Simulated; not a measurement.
**Te2W (fluorite type): how the settings move a single-point run**

Aim: see which settings change the result for Te2W (fluorite type), by how much, and at what cost.

Program: an electronic-structure code. Level of theory: reference: DFT, PBE, PAW with the program's default frozen-core files, scalar-relativistic. These are calculated values, not measurements.

1 further run of the same task is left out (it didn't finish).

## Step 1: The starting structure

The structure is cubic, space group Fm-3m (No. 225). The conventional cell has a = 6.658 Å, b = 6.658 Å, c = 6.658 Å, α = 90.00°, β = 90.00°, γ = 90.00°. W (site symmetry m-3m) is surrounded by 8 Te at 2.88 Å. Around Te (site symmetry -43m) lie 4 W at 2.88 Å.

Coordinates:

```xyz
3
Lattice="0.0000 3.3288 3.3288 3.3288 0.0000 3.3288 3.3288 3.3288 0.0000" Properties=species:S:1:pos:R:3 pbc="T T T"
W     0.0000    0.0000    0.0000
Te    1.6644    1.6644    1.6644
Te    4.9931    4.9931    4.9931
```

## Step 2: The reference run

The input, input.yaml:

```yaml
crystal:
  lattice:
    - [0.0, 3.328758787, 3.328758787]
    - [3.328758787, 0.0, 3.328758787]
    - [3.328758787, 3.328758787, 0.0]
  atoms:
    - { symbol: W, position: [0.0, 0.0, 0.0] }
    - { symbol: Te, position: [0.25, 0.25, 0.25] }
    - { symbol: Te, position: [0.75, 0.75, 0.75] }
kpoints:
  mp_grid: { grid: [9, 9, 9] }
  band_path:
    path:
      - [0.0, 0.0, 0.0]
      - [0.5, 0.0, 0.5]
      - [0.625, 0.25, 0.625]
      - [0.375, 0.375, 0.75]
      - [0.0, 0.0, 0.0]
      - [0.5, 0.5, 0.5]
      - [0.5, 0.25, 0.75]
      - [0.5, 0.0, 0.5]
    npoints: 14
scf:
  occupations: { method: fermi_dirac, width: 0.08 }
hamiltonian:
  xc: pbe
  pseudopotentials: { kind: paw }
output:
  forces: true
  stress: true
  eigenvalues: true
  efg: { contact_densities: true }
  populations: true
  bader: true
  dos: { projected: true, de: 0.2, e_range: [-14, 8] }
  write_density: true
  write_potential: true
  elf: true
  volumetric_format: npy
```

On the command line:

```console
dft run input.yaml --threads 1 --pin off --max-ram 3072MiB --backend cpu --events-out ev --progress --plain --runs-dir out
```

## Step 3: A further run, with the input changed

input.yaml: that of step 2 with these lines changed.

```diff
@@ -9,2 +9,3 @@
     - { symbol: Te, position: [0.75, 0.75, 0.75] }
+  symmetry: { detect: false }
 kpoints:
@@ -24,2 +25,3 @@
   occupations: { method: fermi_dirac, width: 0.08 }
+  convergence: { dr2_threshold: 0.0001 }
 hamiltonian:
@@ -33,4 +35,2 @@
   populations: true
-  bader: true
-  dos: { projected: true, de: 0.2, e_range: [-14, 8] }
   write_density: true
```

(Steps that only read results are left out.)

What does the calculation give? Wanted: for each run, ending; energy change; pressure; gap; force.

The runs gave:

| run | ending | energy change | pressure (GPa) | gap (eV) | force (eV/Å) | cycles | time |
| --- | --- | --- | --- | --- | --- | --- | --- |
| reference | converged | 0 | 0.0 | 0.00 | 0.00 | 7 | 25 s |
| 1: symmetry.detect false, dr2_threshold 0.0001 | converged | 0.0 meV/atom | 0.0 | 0.00 | 0.00 | 6 | 85 s |

Times don't compare one to one where runs were asked for different outputs or read a saved state (see the inputs); cycles may leave out searches for a lower state.

Residual by cycle in the longest SCF loop of each run; runs are numbered as in the table. The quantity is the density residual dr2, in eV.

| cycle | reference | run 1 |
| --- | --- | --- |
| 1 | 0.0423 | 0.0423 |
| 2 | 0.00473 | 0.00474 |
| 3 | 4.7e-4 | 4.6e-4 |
| 4 | 6.6e-5 | 6.6e-5 |
| 5 | 2.9e-6 | 2.8e-6 |
| 6 | 1.4e-7 | 1.4e-7 |
| 7 | 3.4e-9 | - |

With the changed use of symmetry and convergence setting the energy agrees within 0.5 meV/atom. The reference leaves spin out although W can carry a moment, so its state need not be the lowest.

Timing: of two timed runs behind this (inputs of 3 atoms), the shorter needed 25 s of wall time and the longer 85 s, on one thread of Intel Xeon Platinum 8375C (Ice Lake). The hosts were shared, and the program was a development build.
